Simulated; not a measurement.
An input:

```yaml
crystal:
  lattice:
    - [-3.871495622, 3.8719434124, 1.5858773798]
    - [3.8719434124, -3.871495622, 1.5858773798]
    - [2.1840071738, 2.1840071738, -1.5850572508]
  atoms:
    - { symbol: Sc, position: [3.28196e-05, 0.9999671804, 1.0], spin: 1.0 }
    - { symbol: Sc, position: [0.7499671804, 0.2500328196, 0.5], spin: 1.0 }
hamiltonian:
  xc: r2scan
  pseudopotentials:
    kind: paw
    paw:
      Sc: "pseudopotentials/Sc.paw"
basis:
  ecutwfc: 500
  fft_grid_basis: typed
kpoints:
  mp_grid: { grid: [13, 13, 12], shift: [0, 0, 0] }
magnetization:
  spin_polarized: true
scf:
  occupations: { method: fermi_dirac, width: 0.05 }
  lower_state_search: "off"
output:
  stress: true
```

and its output:

```
Engine: dft, aarch64-unknown-linux-gnu
Pseudopotentials: kind: paw
Pseudopotential: Sc, paw, valence charge 11, recommended cutoff 500 eV (meta_gga) 
Functional definition: r2SCAN
  parameter k0 = 0.174
  parameter k1 = 0.065
  parameter a1 = 4.9479
  exchange = r2scan_x(k0 = k0, k1 = k1, a1 = a1)
  correlation = r2scan_c
Crystal: 2 atoms, lattice volume = 53.645 Å³
Basis set: ecut = 500 eV, 1369 PW (Γ), exchange–correlation on 180×180×108 points (64 copies of the dense FFT grid, shifted against one another)
Bands: 16, of which v1, the nominal top of the filled ones, is band 11 counted from 1 (10 counted from 0)
Symmetry: 4 space group operations
Space group: C2/c (ITA 15), of the structure as read, at distance tolerance 3.8e-5 Å
Magnetic group: BNS 15.85 (UNI 92), of the structure as read, at distance tolerance 3.8e-5 Å
k-points: 553 of 2028
Non-local potential: Sc, projectors of the file, l = 0: 3, l = 1: 2, l = 2: 3, l = 3: 1
PAW form: soft (Blöchl's): semilocal exchange-correlation on the pseudo side does not see the compensation charge
PAW frozen core: Sc, regenerated for the run's functional (the file was generated under x = pbe(κ = 0.804, μ = 0.2195149727645171), c = pbe(β = 0.06672455060314922))
PAW one-centre angular grid: Sc, 590 points (default); XC on 160 Gauss nodes
Initial density: superposition of atomic densities (chi_scale 0.1, normalization cell)
Starting moments: Σ|m| = 2 μB on 2 of 2 sites
Initial wavefunctions: pseudopotential atomic-orbital guess
Functional: x = r2scan, c = r2scan; τ floored in thin density (d = 2e-4 eV/Å³)
iter 1 solved again at ethr=3.02e-3 eV; its pass at ethr=3.10e-3 eV (dr2=6.64e-1 eV) is discarded
SCF iter   1: F=-4280.625566 eV  HF=-4280.671332 eV  |F-HF|=4.58e-2  |Δ(HF+E_count)|=         —  Δρ=4.85e-2 (↑4.85e-2 ↓2.52e-2)  dr2=6.64e-1  dr2_τ=3.23e-2  dr2_m=6.28e-1  M=1.004 μB ∫|m|=1.004 μB  β_m=0.30  ethr=3.02e-3  ⟨swp⟩=1.0  Hψ=110314  notcnv=0
spin=Collinear: Kerker preconditioning applied to the charge; magnetization (m = ρ↑ − ρ↓) channel mixes plain (no charge-response kernel on spin).
SCF iter   2: F=-4280.764597 eV  HF=-4280.819300 eV  |F-HF|=5.47e-2  |Δ(HF+E_count)|=   1.48e-1  Δρ=3.45e-2 (↑3.45e-2 ↓1.96e-2)  dr2=3.69e-1  dr2_τ=6.59e-3  dr2_m=3.32e-1  M=0.958 μB ∫|m|=0.958 μB  β_m=0.30  ethr=3.02e-3  ⟨swp⟩=2.3  Hψ=28993  notcnv=0  κ⁻¹=1.0e0(r=1)
SCF iter   3: F=-4280.884929 eV  HF=-4280.810420 eV  |F-HF|=7.45e-2  |Δ(HF+E_count)|=   8.88e-3  Δρ=2.04e-2 (↑1.48e-2 ↓2.04e-2)  dr2=2.43e-2  dr2_τ=4.01e-3  dr2_m=1.47e-1  M=1.032 μB ∫|m|=1.032 μB  β_m=0.30  ethr=1.68e-3  ⟨swp⟩=2.6  Hψ=38614  notcnv=0  κ⁻¹=3.3e-3(r=2)
...
SCF iter  24: F=-4280.916619 eV  HF=-4280.916619 eV  |F-HF|=8.13e-8  |Δ(HF+E_count)|=   3.93e-6  Δρ=5.94e-6 (↑4.46e-6 ↓5.94e-6)  dr2=1.95e-8  dr2_τ=5.28e-10  dr2_m=8.14e-9  M=0.219 μB ∫|m|=0.220 μB  β_m=1.20  ethr=7.84e-11  ⟨swp⟩=5.0  Hψ=63763  notcnv=0  κ⁻¹=3.0e-5(r=8)
iter 25 did not close the SCF: its close was put off for a magnetic moment that had not settled (scf_convergence_deferred on its scf_iter line)
SCF iter  25: F=-4280.916620 eV  HF=-4280.916620 eV  |F-HF|=6.45e-8  |Δ(HF+E_count)|=   1.04e-6  Δρ=3.31e-6 (↑3.31e-6 ↓3.30e-6)  dr2=4.05e-9  dr2_τ=2.42e-10  dr2_m=3.87e-9  M=0.210 μB ∫|m|=0.210 μB  β_m=1.20  ethr=7.84e-11  ⟨swp⟩=2.0  Hψ=69264  notcnv=0  κ⁻¹=1.3e-4(r=8)
iter 26 did not close the SCF: its close was put off for a magnetic moment that had not settled (scf_convergence_deferred on its scf_iter line)
SCF iter  26: F=-4280.916621 eV  HF=-4280.916621 eV  |F-HF|=1.78e-9  |Δ(HF+E_count)|=   1.07e-6  Δρ=2.51e-6 (↑2.39e-6 ↓2.51e-6)  dr2=8.63e-9  dr2_τ=1.11e-10  dr2_m=1.04e-9  M=0.194 μB ∫|m|=0.194 μB  β_m=1.20  ethr=1.84e-11  ⟨swp⟩=1.0  Hψ=70078  notcnv=0  κ⁻¹=6.6e-5(r=8)
iter 27 did not close the SCF: its close was put off for a magnetic moment that had not settled (scf_convergence_deferred on its scf_iter line)
SCF iter  27: F=-4280.916621 eV  HF=-4280.916621 eV  |F-HF|=4.96e-9  |Δ(HF+E_count)|=   1.46e-7  Δρ=9.44e-7 (↑9.44e-7 ↓8.38e-7)  dr2=7.30e-10  dr2_τ=2.17e-11  dr2_m=1.30e-10  M=0.188 μB ∫|m|=0.188 μB  β_m=1.20  ethr=1.84e-11  ⟨swp⟩=1.0  Hψ=64869  notcnv=0  κ⁻¹=1.2e-4(r=8)
iter 28 did not close the SCF: its close was put off for a magnetic moment that had not settled (scf_convergence_deferred on its scf_iter line)
SCF iter  28: F=-4280.916621 eV  HF=-4280.916621 eV  |F-HF|=1.34e-9  |Δ(HF+E_count)|=   2.68e-8  Δρ=5.23e-7 (↑5.23e-7 ↓4.42e-7)  dr2=3.33e-10  dr2_τ=5.50e-12  dr2_m=2.61e-11  M=0.186 μB ∫|m|=0.186 μB  β_m=1.20  ethr=3.32e-12  ⟨swp⟩=1.0  Hψ=63639  notcnv=0  κ⁻¹=5.2e-5(r=8)
iter 29 did not close the SCF: its close was put off for a magnetic moment that had not settled (scf_convergence_deferred on its scf_iter line)
SCF iter  29: F=-4280.916621 eV  HF=-4280.916621 eV  |F-HF|=1.13e-10  |Δ(HF+E_count)|=   8.38e-9  Δρ=4.69e-7 (↑2.94e-7 ↓4.69e-7)  dr2=2.22e-10  dr2_τ=3.28e-12  dr2_m=2.90e-11  M=0.185 μB ∫|m|=0.185 μB  β_m=1.20  ethr=1.51e-12  ⟨swp⟩=1.0  Hψ=57351  notcnv=0  κ⁻¹=1.3e-4(r=8)
SCF iter  30: F=-4280.916621 eV  HF=-4280.916621 eV  |F-HF|=6.00e-11  |Δ(HF+E_count)|=   7.81e-9  Δρ=2.24e-7 (↑1.67e-7 ↓2.24e-7)  dr2=5.31e-11  dr2_τ=8.52e-13  dr2_m=6.67e-12  M=0.184 μB ∫|m|=0.184 μB  ethr=1.01e-12  ⟨swp⟩=1.0  Hψ=65035  notcnv=0
SCF 1 converged in 30 iterations: F = -4280.916621 eV  dr2 = 5.31e-11
this state was not tested for a lower state beside it, because the mixer in use, unlike msr1, does not test its closes by its own steps (another_mixer; see scf.mixing.algorithm and scf.lower_state_search)
SCF converged after 30 iterations
Magnetization: 0.1839 μB (11.0919 up, 10.9081 down)
Absolute magnetization: 0.1839 μB (∫|ρ↑−ρ↓|, with the PAW one-centre terms)
Spin contamination: 0.0027 ħ² per cell (⟨S²⟩ above its minimum at these occupations)
Per-site moments (μB) at R_I (Å): [(0.056157267564763434, 1.3083488644129777), (0.05615726756476347, 1.3083488644129777)]
Free energy (F): -4280.916621 eV
Harris-Foulkes:  -4280.916621 eV  (|F-HF|=6.00e-11)
Internal energy: -4280.885803 eV  (E = F + TS)
E sigma→0 (E₀):  -4280.901212 eV
Entropy (-TS):   -0.030819 eV (-15.409 meV/atom)
Fermi energy:    8.456397 eV
--- Per-component energies (eV) ---
  E_band       = -385.403983
  E_kinetic    = 517.006683
  E_local      = -1749.384755  (includes V_loc(G=0)·N_el)
  E_nonlocal   = 162.983384
  E_hartree    = 594.113971
  E_xc         = -198.727711
  E_vxc        = -280.737327  (∫ρ·V_xc dr)
  E_paw        = -1927.439794  (= ΣΔE_a)
  E_vpaw       = -242.014833  (= ΣTr[D̂ρ^β])
  E_aug_tail   = 0.000010  (compensation charges beyond the density's cutoff)
  E_vtau       = 18.515139  (kinetic-family band-sum trace: ∫τ·v_τ [+ j·A + Jᵃ·Aᵃ] dr)
  E_ewald      = -1678.960608
  E_core_change = -0.476984  (= ΣΔE_core)
  E_smearing   = -0.030819  (= −TS)
  E_closure    = 0.000000  (closes the sum)
  Σ components = -4280.916621   (vs F -4280.916621, Δ=0.00e0)
--- Stress (GPa, compression-positive) ---
       -3.669319      -0.206104      -0.009553
       -0.206104      -3.669319      -0.009553
       -0.009553      -0.009553      -3.489457
  P = ⅓ Tr σ = -3.6094 GPa (-36.094 kbar)
```

Launched by

```sh
dft run input.yaml --threads 2 --pin off --max-ram 6144MiB --backend cpu --events-out ev --progress --plain --runs-dir out
```

On 2 threads of Arm Neoverse V1 (shared host) this took about 230 s of wall time and 460 s of CPU time, with 1.3 GiB at the peak.
